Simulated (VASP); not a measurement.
# Sc: nudged elastic band, by functional

Sc, slab, 28 atoms in the cell.

| Functional | Barrier (eV) | Barrier of the reverse step (eV) | Energy of the second end over the first (eV) | Top of the path (share of its length) | Length of the path (Å) |
|---|---|---|---|---|---|
| PBE | 1.702 | 1.704 | -0.002 | 0.50 | 4.83 |
| PBEsol | 1.720 | 1.721 | -0.001 | 0.50 | 4.68 |

Limits: the slab is thin and the surface cell small, so the value carries both errors; a single image in the middle can't show two humps with a dip between them, and says nothing of the springs.

## Input of the first row

INCAR.step1:
```
PREC = Normal ; ENCUT = 250
EDIFF = 1E-6 ; ISMEAR = 1
SIGMA = 0.1 ; LREAL = F
LASPH = T ; NELM = 100
ALGO = Normal ; LWAVE = F
LCHARG = F ; IBRION = 2
NSW = 100 ; ISIF = 2
EDIFFG = -0.02 ; POTIM = 0.5
KPAR = 2
```

INCAR.step3:
```
PREC = Normal ; ENCUT = 250
EDIFF = 1E-6 ; ISMEAR = 1
SIGMA = 0.1 ; LREAL = F
LASPH = T ; NELM = 100
ALGO = Normal ; LWAVE = F
LCHARG = F ; IBRION = 1
POTIM = 0.3 ; NSW = 200
EDIFFG = -0.05 ; SPRING = -5
IMAGES = 1 ; KPAR = 2
```

KPOINTS:
```
k-points
0
Gamma
  2 2 1
```

00/POSCAR:
```
Sc
1.0
    9.5883679529      0.0000000000      0.0000000000
    0.0000000000      9.5883679529      0.0000000000
    0.0000000000      0.0000000000     19.6900000000
Sc
28
Selective dynamics
Direct
    0.0000000000      0.0000000000      0.3047232098  F F F
    0.3333333333      0.0000000000      0.3047232098  F F F
    0.6666666667      0.0000000000      0.3047232098  F F F
    0.0000000000      0.3333333333      0.3047232098  F F F
    0.3333333333      0.3333333333      0.3047232098  F F F
    0.6666666667      0.3333333333      0.3047232098  F F F
    0.0000000000      0.6666666667      0.3047232098  F F F
    0.3333333333      0.6666666667      0.3047232098  F F F
    0.6666666667      0.6666666667      0.3047232098  F F F
    0.1666666667      0.1666666667      0.4121190935  T T T
    0.5033610610      0.1666666667      0.4155572787  T T T
    0.8299722723      0.1666666667      0.4155572787  T T T
    0.1666666667      0.5033610610      0.4155572787  T T T
    0.5002678109      0.5002678109      0.4183020336  T T T
    0.8330655224      0.5002678109      0.4183020336  T T T
    0.1666666667      0.8299722723      0.4155572787  T T T
    0.5002678109      0.8330655224      0.4183020336  T T T
    0.8330655224      0.8330655224      0.4183020336  T T T
    0.0044886421      0.0044886421      0.5280779752  T T T
    0.3288446912      0.0044886421      0.5280779752  T T T
    0.6666666667      0.0032529961      0.5317160459  T T T
    0.0044886421      0.3288446912      0.5280779752  T T T
    0.3288446912      0.3288446912      0.5280779752  T T T
    0.6666666667      0.3300803372      0.5317160459  T T T
    0.0032529961      0.6666666667      0.5317160459  T T T
    0.3300803372      0.6666666667      0.5317160459  T T T
    0.6666666667      0.6666666667      0.5293385957  T T T
    0.1666666667      0.1666666667      0.6402821263  T T T
```

01/POSCAR:
```
Sc
1.0
    9.5883679529      0.0000000000      0.0000000000
    0.0000000000      9.5883679529      0.0000000000
    0.0000000000      0.0000000000     19.6900000000
Sc
28
Selective dynamics
Direct
    0.0000000000      0.0000000000      0.3047232098  F F F
    0.3333333333      0.0000000000      0.3047232098  F F F
    0.6666666667      0.0000000000      0.3047232098  F F F
    0.0000000000      0.3333333333      0.3047232098  F F F
    0.3333333333      0.3333333333      0.3047232098  F F F
    0.6666666667      0.3333333333      0.3047232098  F F F
    0.0000000000      0.6666666667      0.3047232098  F F F
    0.3333333333      0.6666666667      0.3047232098  F F F
    0.6666666667      0.6666666667      0.3047232098  F F F
    0.1662080987      0.1662080987      0.4143805107  T T T
    0.5017185604      0.1649261654      0.4152883663  T T T
    0.8317258331      0.1658262515      0.4162415209  T T T
    0.1649261654      0.5017185604      0.4152883663  T T T
    0.5004360044      0.5004360044      0.4143577528  T T T
    0.8349809685      0.5008137222      0.4161392149  T T T
    0.1658262515      0.8317258331      0.4162415209  T T T
    0.5008137222      0.8349809685      0.4161392149  T T T
    0.8333577759      0.8333577759      0.4179786041  T T T
   -0.0002355992     -0.0002355992      0.5277782024  T T T
    0.3363040516     -0.0065816036      0.5272500050  T T T
    0.6656901037      0.0009375609      0.5314396931  T T T
   -0.0065816036      0.3363040516      0.5272500050  T T T
    0.4308603001      0.4308603001      0.5932078277  T T T
    0.6733470495      0.3303130978      0.5272755015  T T T
    0.0009375609      0.6656901037      0.5314396931  T T T
    0.3303130978      0.6733470495      0.5272755015  T T T
    0.6669911434      0.6669911434      0.5277788926  T T T
    0.2357472885      0.2357472885      0.5933151680  T T T
```

02/POSCAR:
```
Sc
1.0
    9.5883679529      0.0000000000      0.0000000000
    0.0000000000      9.5883679529      0.0000000000
    0.0000000000      0.0000000000     19.6900000000
Sc
28
Selective dynamics
Direct
    0.0000000000      0.0000000000      0.3047232098  F F F
    0.3333333333      0.0000000000      0.3047232098  F F F
    0.6666666667      0.0000000000      0.3047232098  F F F
    0.0000000000      0.3333333333      0.3047232098  F F F
    0.3333333333      0.3333333333      0.3047232098  F F F
    0.6666666667      0.3333333333      0.3047232098  F F F
    0.0000000000      0.6666666667      0.3047232098  F F F
    0.3333333333      0.6666666667      0.3047232098  F F F
    0.6666666667      0.6666666667      0.3047232098  F F F
    0.1663547781      0.1663547781      0.4182599372  T T T
    0.5000000000      0.1632548931      0.4153068391  T T T
    0.8336452219      0.1663547781      0.4182599372  T T T
    0.1632548931      0.5000000000      0.4153068391  T T T
    0.5000000000      0.5000000000      0.4120334883  T T T
    0.8367451069      0.5000000000      0.4153068391  T T T
    0.1663547781      0.8336452219      0.4182599372  T T T
    0.5000000000      0.8367451069      0.4153068391  T T T
    0.8336452219      0.8336452219      0.4182599372  T T T
    0.0000000000      0.0000000000      0.5291085823  T T T
    0.3366620420      0.0000000000      0.5314377803  T T T
    0.6633379580      0.0000000000      0.5314377803  T T T
    0.0000000000      0.3366620420      0.5314377803  T T T
    0.5000000000      0.5000000000      0.6398815830  T T T
    0.6623573884      0.3376426116      0.5278400840  T T T
    0.0000000000      0.6633379580      0.5314377803  T T T
    0.3376426116      0.6623573884      0.5278400840  T T T
    0.6623573884      0.6623573884      0.5278400840  T T T
    0.3376426116      0.3376426116      0.5278400840  T T T
```

POSCAR.step1:
```
Sc
1.0
    9.5883679529      0.0000000000      0.0000000000
    0.0000000000      9.5883679529      0.0000000000
    0.0000000000      0.0000000000     19.6900000000
Sc
28
Selective dynamics
Direct
    0.0000000000      0.0000000000      0.3047232098  F F F
    0.3333333333      0.0000000000      0.3047232098  F F F
    0.6666666667      0.0000000000      0.3047232098  F F F
    0.0000000000      0.3333333333      0.3047232098  F F F
    0.3333333333      0.3333333333      0.3047232098  F F F
    0.6666666667      0.3333333333      0.3047232098  F F F
    0.0000000000      0.6666666667      0.3047232098  F F F
    0.3333333333      0.6666666667      0.3047232098  F F F
    0.6666666667      0.6666666667      0.3047232098  F F F
    0.1666666667      0.1666666667      0.4195022854  T T T
    0.5000000000      0.1666666667      0.4195022854  T T T
    0.8333333333      0.1666666667      0.4195022854  T T T
    0.1666666667      0.5000000000      0.4195022854  T T T
    0.5000000000      0.5000000000      0.4195022854  T T T
    0.8333333333      0.5000000000      0.4195022854  T T T
    0.1666666667      0.8333333333      0.4195022854  T T T
    0.5000000000      0.8333333333      0.4195022854  T T T
    0.8333333333      0.8333333333      0.4195022854  T T T
    0.0000000000      0.0000000000      0.5342813611  T T T
    0.3333333333      0.0000000000      0.5342813611  T T T
    0.6666666667      0.0000000000      0.5342813611  T T T
    0.0000000000      0.3333333333      0.5342813611  T T T
    0.3333333333      0.3333333333      0.5342813611  T T T
    0.6666666667      0.3333333333      0.5342813611  T T T
    0.0000000000      0.6666666667      0.5342813611  T T T
    0.3333333333      0.6666666667      0.5342813611  T T T
    0.6666666667      0.6666666667      0.5342813611  T T T
    0.1666666667      0.1666666667      0.6586283456  T T T
```

POSCAR.step2:
```
Sc
1.0
    9.5883679529      0.0000000000      0.0000000000
    0.0000000000      9.5883679529      0.0000000000
    0.0000000000      0.0000000000     19.6900000000
Sc
28
Selective dynamics
Direct
    0.0000000000      0.0000000000      0.3047232098  F F F
    0.3333333333      0.0000000000      0.3047232098  F F F
    0.6666666667      0.0000000000      0.3047232098  F F F
    0.0000000000      0.3333333333      0.3047232098  F F F
    0.3333333333      0.3333333333      0.3047232098  F F F
    0.6666666667      0.3333333333      0.3047232098  F F F
    0.0000000000      0.6666666667      0.3047232098  F F F
    0.3333333333      0.6666666667      0.3047232098  F F F
    0.6666666667      0.6666666667      0.3047232098  F F F
    0.1666666667      0.1666666667      0.4195022854  T T T
    0.5000000000      0.1666666667      0.4195022854  T T T
    0.8333333333      0.1666666667      0.4195022854  T T T
    0.1666666667      0.5000000000      0.4195022854  T T T
    0.5000000000      0.5000000000      0.4195022854  T T T
    0.8333333333      0.5000000000      0.4195022854  T T T
    0.1666666667      0.8333333333      0.4195022854  T T T
    0.5000000000      0.8333333333      0.4195022854  T T T
    0.8333333333      0.8333333333      0.4195022854  T T T
    0.0000000000      0.0000000000      0.5342813611  T T T
    0.3333333333      0.0000000000      0.5342813611  T T T
    0.6666666667      0.0000000000      0.5342813611  T T T
    0.0000000000      0.3333333333      0.5342813611  T T T
    0.5000000000      0.5000000000      0.6586283456  T T T
    0.6666666667      0.3333333333      0.5342813611  T T T
    0.0000000000      0.6666666667      0.5342813611  T T T
    0.3333333333      0.6666666667      0.5342813611  T T T
    0.6666666667      0.6666666667      0.5342813611  T T T
    0.3333333333      0.3333333333      0.5342813611  T T T
```

Commands (each step's output is kept before the next begins):
```
cat potpaw_PBE.64/Sc_sv/POTCAR > POTCAR
cp INCAR.step1 INCAR
cp POSCAR.step1 POSCAR
mpirun -np 8 vasp_std > vasp.out
cp POSCAR.step2 POSCAR
mpirun -np 8 vasp_std > vasp.out
# 00 and 02 hold the relaxed ends; the images between are interpolated (pair-distance (IDPP))
cp INCAR.step3 INCAR
mpirun -np 8 vasp_std > vasp.out
```

Changes of the last row against the first:
```
(all steps)
+ GGA = PS
```

VASP 6.6.1 took 5600 s on 8 cores (Intel Xeon Platinum 8488C (Sapphire Rapids)), a shared host.
